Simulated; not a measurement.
This FeRhC₆N₆ structure is the end of a relaxation. The cell was found from a structure generator's guess, not taken from experiment.

The calculation used DFT PBE, scalar-relativistic, plane waves, PAW. Cutoff 420 eV, Γ-centred mesh, Gaussian smearing, collinear spin.

```cif
data_structure
_symmetry_space_group_name_H-M 'P 1'
_symmetry_Int_Tables_number 1
_cell_length_a 7.4114
_cell_length_b 7.4114
_cell_length_c 7.4114
_cell_angle_alpha 60.000
_cell_angle_beta 60.000
_cell_angle_gamma 60.000
_cell_volume 287.86
loop_
_atom_site_label
_atom_site_type_symbol
_atom_site_fract_x
_atom_site_fract_y
_atom_site_fract_z
_atom_site_occupancy
Fe1 Fe 0.50000 0.50000 0.50000 1
Rh1 Rh 0.00000 0.00000 0.00000 1
C1 C 0.80877 0.19123 0.19123 1
C2 C 0.19123 0.80877 0.19123 1
C3 C 0.19123 0.19123 0.80877 1
C4 C 0.19123 0.80877 0.80877 1
C5 C 0.80877 0.19123 0.80877 1
C6 C 0.80877 0.80877 0.19123 1
N1 N 0.69757 0.30243 0.30243 1
N2 N 0.30243 0.69757 0.30243 1
N3 N 0.30243 0.30243 0.69757 1
N4 N 0.30243 0.69757 0.69757 1
N5 N 0.69757 0.30243 0.69757 1
N6 N 0.69757 0.69757 0.30243 1
```

The zero of energy is the elements' standard structures at the same level (N₂ as a molecule); no fitted shifts are applied.

(1) What space group does it have?

(2) How far does it lie from the elements in energy?

(3) Is it a metal?

(4) Which magnetic moments does it keep?

(5) From what recipe could a structure generator have reached it?

Answers

(1) Fm-3m (No. 225). Conventional cell: a = 10.481 Å. Fe has 6 N at 2.07 Å; Rh has 6 C at 2.00 Å; C is surrounded by 1 N at 1.17 Å and 1 Rh at 2.00 Å; around N lie 1 C at 1.17 Å and 1 Fe at 2.07 Å.

(2) +0.346 eV/atom. A positive value: parting into the elements would lower its energy.

(3) No, the gap on the 6×6×6 mesh is 0.93 eV.

(4) 0.36 μB per atom net, the space between the atoms included; by site: Fe 3.9 μB.

(5) One such recipe: cyanide-bridged rock-salt net of two metals, 0 guest cations a cell (Fm-3m, No. 225). Other recipes can lead to the same cell.

The last run used collinear spin, a 6×6×6 mesh for its 14-atom cell and Gaussian smearing of 0.02 eV. Kohn–Sham gaps at this level usually fall short of measured ones. The reference form of C is held partly by dispersion forces, which this level lacks. The magnetic state reached may not be the lowest. Symmetry constrained the relaxation, so the result can be a saddle point.

Wall-clock times with 14 atoms in the input, where recorded: PBE single point, 25 s; PBE cell relaxation (2 runs), 82 s to 2.6 min each. They ran on one thread of Intel Xeon Platinum 8259CL (Skylake/Cascade Lake). Launch command: `dft run input.yaml --threads 1 --pin off --max-ram 2560MiB --backend cpu --events-out ev --progress --plain --runs-dir out`. Each time covers all that its run computed. The hosts were shared, and the program was a development build.
